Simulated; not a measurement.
A plane-wave DFT run (scalar-relativistic PAW potentials unless the input names others): input and command.

```yaml
crystal:
  lattice:
    - [4.5120214017, 0.0, 0.0]
    - [0.0, 4.5120214017, 0.0]
    - [0.0, 0.0, 2.581759448]
  atoms:
    - { symbol: Ti, position: [0.5, 0.0, 0.0] }
    - { symbol: Ti, position: [0.0, 0.5, 0.0] }
    - { symbol: Ga, position: [0.5, 0.5, 0.5] }
    - { symbol: C, position: [0.0, 0.0, 0.5] }
basis:
  ecutwfc: 420
kpoints:
  mp_grid: { grid: [0, 10, 18] }
hamiltonian:
  xc: pbe
scf:
  occupations: { method: gaussian, width: 0.1 }
  max_iter: 60
output:
  forces: true
  eigenvalues: true
  stress: true
```

```bash
dft run input.yaml --threads 1 --pin off --max-ram 2560MiB --backend cpu --events-out ev --progress --plain --runs-dir out
```

**Question.** Will this input run?

**Answer.** The program refuses it, because of a mesh with a zero (kpoints.mp_grid.grid: [10, 10, 18] → [0, 10, 18]). With the sound run's settings it is accepted.

Abridged log:
```
Error: invalid value for `kpoints.mp_grid.grid`: each dimension must be in 1..=255
```